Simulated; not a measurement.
**YS in the CsCl-type structure**

Computed with an electronic-structure code (plane waves, PAW, 500 eV cutoff): r²SCAN, scalar-relativistic, no spin polarisation, 10×10×10 k-mesh, Gaussian smearing of 0.05 eV; PAW files: the program's generated set soft_2.

```cif
data_structure
_symmetry_space_group_name_H-M 'Pm-3m'
_symmetry_Int_Tables_number 221
_cell_length_a 3.4053
_cell_length_b 3.4053
_cell_length_c 3.4053
_cell_angle_alpha 90.000
_cell_angle_beta 90.000
_cell_angle_gamma 90.000
_cell_volume 39.49
loop_
_atom_site_label
_atom_site_type_symbol
_atom_site_symmetry_multiplicity
_atom_site_Wyckoff_symbol
_atom_site_fract_x
_atom_site_fract_y
_atom_site_fract_z
_atom_site_occupancy
Y1 Y 1 a 0.00000 0.00000 0.00000 1
S1 S 1 b 0.50000 0.50000 0.50000 1
```

This is a trial structure; measured cells of the compound in the Crystallography Open Database are in space group Fm-3m (rock salt).

The cell above was scaled in volume, its shape and atoms being fixed by the lattice's symmetry. Energies are counted from the cell above.

The cell is relaxed to zero pressure at this level.

```csv
V (Å³/atom),ΔE (meV/atom),P (GPa)
18.95,9.6,4.2
19.35,2.2,1.9
19.74,0.0,-0.1
20.14,2.5,-1.9
20.53,9.3,-3.5
21.13,?,?
```

(1) Fill in the withheld row.

(2) What do the points give for the equilibrium volume, the bulk modulus and its pressure derivative (third-order Birch–Murnaghan)?

Answers:

(1) ΔE (meV/atom): 26.4, P (GPa): -5.7.

(2) V0 = 19.72 Å³/atom, B0 = 96 GPa, B0′ = 4.2.

B0·V0 = 95.8 GPa × 19.72 Å³ = 11.79 eV/atom sets the scale: near the minimum ΔE ≈ ½ B0 V0 x², with x = V/V0 − 1, and a pressure of 1.0 GPa squeezes the volume by about 1 %. At the ends of the curve: x = −3.9 % predicts 9.0 meV/atom and the run gives 9.6; x = +7.1 % predicts 29.8 meV/atom and the run gives 26.4. The curve is steeper than the parabola on the compressed side and flatter on the expanded side: the bulk modulus rises with pressure.

The cell is a metal with an odd number of electrons, and spin polarisation wasn't tried.

Timing: 6 of the runs behind this (r2SCAN single point; inputs of 2 atoms) took 2.2 to 10 s of wall time each (median 2.4 s), on 2 threads of Arm Neoverse V2. Launch command: `dft run input.yaml --threads 2 --pin off --max-ram 2662MiB --backend cpu --events-out ev --progress --plain --runs-dir out`. The hosts were shared with other jobs. The program was a development build.
